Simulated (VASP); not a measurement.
Here is a VASP 6.6.1 calculation.

Contents of INCAR:

```
PREC = Accurate ; ENCUT = 600
EDIFF = 1E-6 ; ISMEAR = 0
SIGMA = 0.1 ; LREAL = F
LASPH = T ; NELM = 100
ALGO = Normal ; ISIF = 3
LWAVE = F ; LCHARG = F
GGA = PE ; IBRION = 2
NSW = 80 ; EDIFFG = -0.05
PSTRESS = 176.0
```

KPOINTS

```
Automatic mesh
0
Gamma
  6 6 6
```

POSCAR

```
BiSe
1.0
    3.4936618209      0.0000000000      0.0000000000
    0.0000000000      3.4936618209      0.0000000000
    0.0000000000      0.0000000000      3.4936618209
Bi Se
1 1
Direct
    0.0000000000      0.0000000000      0.0000000000
    0.5000000000      0.5000000000      0.5000000000
```

Potentials or basis: VASP PAW PBE potentials, release 64 (Bi_d, Se).

Run with:

```console
$ cat potpaw_PBE.64/Bi_d/POTCAR potpaw_PBE.64/Se/POTCAR > POTCAR
$ mpirun -np 1 vasp_std > vasp.out
```

(1) What does it give for the band gap on the k mesh?

## Answers

(1) none (metal or under the smearing width).

Caveat: the relaxation stopped at its first step, so nothing moved; spin-orbit coupling is left out, which moves the levels of the heavy elements.

Time and hardware: the PBE cell relaxation behind this (2 atoms in its input) took 17 s (wall time) on one MPI rank of Intel Xeon Platinum 8259CL (Skylake/Cascade Lake). The host was shared with other jobs, which can slow a run.
